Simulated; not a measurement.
# Si started in the widest void in cubic perovskite KTaO3, 41 atoms, charge 0

Level of theory: DFT, PBEsol, PAW, plane waves.

Command:

```sh
dft run in.yaml --threads 7 --pin off --max-ram 13300MiB --runs-dir r --events-out ev --progress --plain
```

The input less its lattice and atoms:

```yaml
crystal:
  symmetry: { detect: false }
kpoints:
  mp_grid: { grid: [1, 1, 1], shift: [0.25, 0.25, 0.25] }
hamiltonian:
  xc: pbesol
scf:
  occupations: { method: fermi_dirac, width: 0.01 }
relax:
  f_tol: 0.03
  max_steps: 80
  escape_saddle: false
  adjacent_minimum: "off"
output:
  forces: true
  eigenvalues: true
  populations: true
```

Start:

```
K Ta O Si
1.0
     7.97088    0.00000    0.00000
     0.00000    7.97088    0.00000
     0.00000    0.00000    7.97088
K Ta O Si
8 8 24 1
Direct
  0.00268 0.00009 0.99778
  0.99945 0.00201 0.50309
  0.99972 0.49836 0.00505
  0.00018 0.50045 0.49494
  0.49836 0.99832 0.99920
  0.50325 0.99847 0.49968
  0.49912 0.50027 0.00401
  0.50257 0.49940 0.49867
  0.25031 0.25184 0.25240
  0.24630 0.24867 0.75010
  0.24925 0.75002 0.25127
  0.24935 0.74712 0.75019
  0.75458 0.24990 0.25173
  0.75240 0.24897 0.75099
  0.74591 0.75295 0.24928
  0.75014 0.74801 0.74366
  0.24896 0.25376 0.99742
  0.24935 0.24663 0.50155
  0.24824 0.75380 0.00078
  0.25066 0.74671 0.50266
  0.75189 0.24731 0.99507
  0.74899 0.25399 0.50248
  0.75069 0.74887 0.00086
  0.74912 0.75297 0.50379
  0.99753 0.25132 0.25113
  0.00222 0.25055 0.75246
  0.00020 0.74785 0.25078
  0.99591 0.74832 0.75109
  0.49727 0.25388 0.25020
  0.49746 0.24977 0.74871
  0.49808 0.74582 0.24946
  0.49810 0.74951 0.75579
  0.25007 0.99940 0.24869
  0.25311 0.99866 0.74783
  0.25127 0.49889 0.25010
  0.24733 0.50071 0.74987
  0.75231 0.00036 0.25048
  0.75116 0.99801 0.75212
  0.75110 0.50161 0.24955
  0.74486 0.49762 0.75216
  0.25318 0.50322 0.50131
```

Steps:

| step | energy less the first (eV) | largest force component (eV/Å) |
| --- | --- | --- |
| start | 0.000 | 10.078 |
| 1 | -3.706 | 5.246 |
| 2 | -5.287 | 1.873 |
| 3 | -5.615 | 0.354 |
| 4 | -5.649 | 0.296 |
| 5 | -5.704 | 0.361 |
| 6 | -5.859 | 0.758 |
| 7 | -6.060 | 0.760 |
| 8 | -6.133 | 0.660 |
| 9 | -6.164 | 0.500 |
| 10 | -6.205 | 0.183 |
| 11 | -6.208 | 0.091 |
| 12 | -6.209 | 0.030 |
| 13 | -6.209 | 0.021 |

A structure on the way, about -5.29 eV from the start:

```xyz
41
Lattice="7.9709 0.0000 0.0000 0.0000 7.9709 0.0000 0.0000 0.0000 7.9709" Properties=species:S:1:pos:R:3 pbc="T T T"
K     7.9419    0.0096    7.9705
K     7.9620    0.0081    3.9950
K     7.9665    3.9757    0.0159
K     7.5871    3.9863    3.9640
K     4.0150    7.9662    7.9668
K     4.0019    7.9624    3.9831
K     3.9854    3.9807    0.0110
K     4.3957    3.9695    3.9709
Ta    2.0166    1.9376    1.9425
Ta    1.9861    1.9316    6.0293
Ta    1.9763    6.0366    1.9379
Ta    1.9951    6.0331    6.0532
Ta    6.0037    1.9815    1.9898
Ta    5.9739    1.9796    6.0042
Ta    5.9627    5.9964    1.9552
Ta    5.9814    5.9847    5.9681
O     1.9847    1.9824    7.9662
O     1.9776    1.9731    3.9801
O     1.9727    6.0133    0.0132
O     1.9909    5.9405    4.0042
O     5.9806    1.9800    7.9667
O     5.9776    1.9927    3.9874
O     5.9791    5.9795    0.0131
O     5.9665    5.9905    4.0012
O     7.9682    2.0027    2.0022
O     0.0035    2.0016    5.9769
O     0.0019    5.9662    2.0162
O     7.9630    5.9651    5.9815
O     3.9805    2.0070    1.9961
O     3.9743    1.9975    5.9715
O     3.9741    5.9606    2.0056
O     3.9725    5.9719    6.0057
O     1.9957    7.9663    1.9691
O     1.9969    0.0004    5.9954
O     1.9897    3.9828    2.0066
O     1.9799    3.9979    5.9699
O     5.9808    7.9700    1.9967
O     5.9769    7.9683    5.9874
O     5.9825    3.9848    1.9823
O     5.9622    3.9823    5.9925
Si    2.0097    4.0121    4.0040
```

End:

```
K Ta O Si
1.0
     7.97088    0.00000    0.00000
     0.00000    7.97088    0.00000
     0.00000    0.00000    7.97088
K Ta O Si
8 8 24 1
Direct
  0.99456 0.99836 0.99901
  0.99306 0.99840 0.49945
  0.99306 0.49894 0.99890
  0.93636 0.49850 0.49892
  0.50511 0.00132 0.00196
  0.50662 0.00136 0.50128
  0.50660 0.50081 0.00186
  0.56382 0.50117 0.50166
  0.24960 0.23777 0.23837
  0.24978 0.24304 0.75732
  0.24977 0.75668 0.24373
  0.25019 0.76199 0.76266
  0.75001 0.24767 0.24808
  0.74982 0.24627 0.75387
  0.74978 0.75351 0.24668
  0.74982 0.75206 0.75250
  0.25009 0.24873 0.00057
  0.25004 0.28517 0.50112
  0.24961 0.75089 0.00044
  0.24915 0.71459 0.49996
  0.74975 0.24773 0.00076
  0.74924 0.24454 0.50068
  0.74948 0.75189 0.00008
  0.75051 0.75508 0.50022
  0.00190 0.24973 0.25024
  0.00148 0.24998 0.74938
  0.00145 0.74871 0.25045
  0.00231 0.74899 0.74965
  0.49729 0.25078 0.25149
  0.49807 0.25105 0.75033
  0.49809 0.74985 0.25172
  0.49769 0.75009 0.75050
  0.24999 0.99994 0.24946
  0.24951 0.99981 0.75166
  0.25018 0.50040 0.28588
  0.24935 0.49931 0.71523
  0.74991 0.00016 0.24835
  0.74971 0.99955 0.75258
  0.74920 0.50006 0.24513
  0.75053 0.49967 0.75565
  0.25017 0.49985 0.50060
```

The run converged.

Time: 70 s of wall time on 7 threads of a Neoverse-V2 processor, on a host shared with other runs; peak host memory 1.1 GiB.

(1) How much energy did the relaxation gain, and which atom moved most?

The run had no spin, and a state with a moment may lie lower. The one k point has no symmetry partners, which can distort the end along one axis.

Results:

(1) 6.21 eV in 13 steps, from a start with small random displacements (neighbours that lie too close to an added atom are first pushed off) (the gain also holds any tilting of the ideal host); atom 4 (K) moved 0.51 Å, the median atom 0.05 Å (drift of the whole cell removed).
